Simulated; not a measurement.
Polymorphs of Sn2Te3Se

These are results of DFT PBE, scalar-relativistic, plane waves, PAW, not measurements. All cells share a 420 eV cutoff and Γ-centred k meshes spaced at most about 0.3 Å⁻¹ (about 0.25 or finer for metals, 2π included). No spin polarisation.

The zero of energy is the elements' standard structures at the same level; no fitted shifts are applied. The references include grey tin.

Temperature and zero-point effects are left out. The comparison covers the computed candidates alone. For metals, differences of a few meV/atom aren't resolved. These runs have no spin–orbit coupling, which can matter for Te. The zero gap of P-3m1, R-3m at 33.3 Å³/atom may come from the functional, which often closes small gaps. The reference forms of Se and Te are held partly by dispersion forces, which this level lacks.

Invented guesses were relaxed alike, and ends that match in structure were merged. ΔE counts from the first row. Coordination counts Se or Te atoms around Sn (for each partner element, those within 1.25 times its shortest distance or 1.15 times the sum of covalent radii, where it is the nearest in units of that sum or under 1.3; the shortest distance is added where it exceeds 1.18 times the sum of covalent radii). The ends were matched against large subsets of the Crystallography Open Database and the Materials Project, so a missing match doesn't prove that a structure is unreported.

```
#           reached from  type and space group  atoms  Å³/atom     coordination  ΔE (meV/atom)  gap on mesh (eV)  in databases
1  In3SbTe2 type (P-3m1)       P-3m1 (No. 164)      6     30.3             Sn 6              0              0.00      no match
2            random cell        R-3m (No. 166)      6     29.2             Sn 5            160              0.00      no match
3            random cell      P6/mmm (No. 191)      6     29.3             Sn 5            177              0.00      no match
4   Er2Al3Co type (R-3m)        R-3m (No. 166)      6     33.3             Sn 3            177              0.00      no match
5  La2CuSi3 type (P-6m2)       P-6m2 (No. 187)      6     29.5  Sn 9 from 3.5 Å            274              0.00      no match
6            random cell      P6/mmm (No. 191)      6     45.3             Sn 3            354              0.00      no match
```

The lowest: Space group P-3m1 (No. 164), trigonal, a = 4.426 Å, c = 10.702 Å. Sn is surrounded by 6 Te at 3.05–3.19 Å; Te on a site of symmetry -3m has 6 Sn at 3.19 Å; Te on a site of symmetry 3m is surrounded by 3 Sn at 3.05 Å and 3 Se at 3.11 Å; Se has 6 Te at 3.11 Å. Its energy over the elements is −0.07 eV/atom. A negative formation energy is needed for stability but isn't enough: competing phases decide. An observed structure of this formula, if there is one, may be missing.

```yaml
crystal:
  lattice:
    - [4.42560, 0.00000, 0.00000]
    - [-2.21280, 3.83268, 0.00000]
    - [0.00000, 0.00000, 10.70224]
  atoms:
    - { symbol: Sn, position: [0.33333, 0.66667, 0.67805] }
    - { symbol: Sn, position: [0.66667, 0.33333, 0.32195] }
    - { symbol: Te, position: [0.00000, 0.00000, 0.50000] }
    - { symbol: Te, position: [0.33333, 0.66667, 0.16559] }
    - { symbol: Te, position: [0.66667, 0.33333, 0.83441] }
    - { symbol: Se, position: [0.00000, 0.00000, 0.00000] }
```

The second: Space group R-3m (No. 166), trigonal, a = 5.736 Å, c = 18.464 Å. Sn is surrounded by 1 Se at 2.91 Å, 4 Te at 3.20–3.32 Å and 3 Sn at 3.33 Å; Te on a site of symmetry -3m is surrounded by 2 Te at 3.12 Å and 6 Sn at 3.32 Å; Te on a site of symmetry 3m is surrounded by 1 Te at 3.12 Å, 1 Sn at 3.20 Å, 3 Se at 3.31 Å and 3 Te at 3.31 Å; Se has 2 Sn at 2.91 Å and 6 Te at 3.31 Å. Counting Se or Te atoms around Sn, the first has Sn 6 and the second has Sn 5. Cells relaxed within their symmetry can be saddle points.

```xyz
6
Lattice="2.8680 1.6558 6.1548 -2.8680 1.6558 6.1548 0.0000 -3.3116 6.1548" Properties=species:S:1:pos:R:3 pbc="T T T"
Sn    0.0000    0.0000   12.1441
Sn    0.0000    0.0000    6.3202
Te    0.0000    0.0000    0.0000
Te    0.0000    0.0000   15.3411
Te    0.0000    0.0000    3.1232
Se    0.0000    0.0000    9.2322
```

Some candidate types were left out of the draw beforehand, so a known form may be missing.
